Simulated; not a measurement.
# Which arrangement of a defect in α-quartz SiO2 is lowest?

Calculated with an electronic-structure code (density functional theory, PAW, plane waves); no spin–orbit coupling unless a column names it. Supercell Si24O48N, charge +1, a = 9.902 Å, b = 9.902 Å, c = 10.886 Å, α = 90.00°, β = 90.00°, γ = 120.00°, the single k point (¼, ¼, ¼) without its symmetry partners. All starts hold the same atoms, so total energies compare directly. Each was relaxed with PBEsol in a fixed cell; other functionals are single points on PBEsol atoms.

Starts (places in fractions of the cell):
- start 1: N started at a second open point at (0.502, 0.668, 0.570)
- start 2: an added N started as a split pair with a Si atom at (0.265, 0.265, 0.500)
- start 3: N started midway between two neighbours at (0.279, 0.346, 0.530)
- start 4: N started on a Si site and Si started in the widest void, 3.62 Å apart on the ideal sites at (0.265, 0.265, 0.500; 0.153, 0.543, 0.398)
- start 5: an added N started as a split pair with an O atom at (0.427, 0.294, 0.440)

**Question.** Which start is likely to end lowest, and by about how much?

**Answer.** PBEsol: start 3, start 4 (one structure), by 0.02 eV over the next; HSE06: start 5, by 0.01 eV over the next.

```tsv
start	PBEsol energy above the lowest (eV)	HSE06 energy above the lowest (eV)	moment (μB; PBEsol, HSE06)	nearest atoms at the end (Å)
start 1	0.77	1.04	0 (no spin)	O 1.44, O 1.67, Si 2.01, O 2.59
start 2	0.03	0.05	0 (no spin)	O 1.23, Si 1.82, O 2.46, O 2.66
start 3	0.00	0.01	0 (no spin)	O 1.24, Si 1.77, O 2.33, Si 2.46
start 4	0.00	0.01	0 (no spin)	O 1.24, Si 1.77, O 2.33, Si 2.46
start 5	0.02	0.00	0 (no spin)	O 1.24, Si 1.83, O 2.52, O 2.59
```

The functionals order the lowest ends differently, within small differences. The two lowest structures lie within 0.01 eV by HSE06, inside the errors of such a cell. In start 4 an atom moved over 1.2 Å, so the end is another structure than the start's name says. All ends ran without spin; a pair of light atoms that share a site can have a triplet below.

Nearest atoms count from the first placed atom, else from the first vacant site. Each end is a point of small forces, not tested as a minimum, and a lower structure may exist that no start reached.

Wall times with 73 atoms in the input: HSE06 single point (5 runs), 13 to 59 s each; PBEsol relaxation (5 runs), 9.2 s to 2.1 min each. They ran on one NVIDIA GB200 or H100 GPU, with 2 to 8 threads of AMD EPYC 7R13 or Arm Neoverse V2. Launch command of the longest: `dft run in.yaml --threads 2 --pin off --max-ram 30400MiB --runs-dir r --events-out ev --progress --plain --backend cuda --devices 0, --max-vram 18GiB`. This isn't a like-for-like benchmark. The hosts were shared, and the program was a development build.
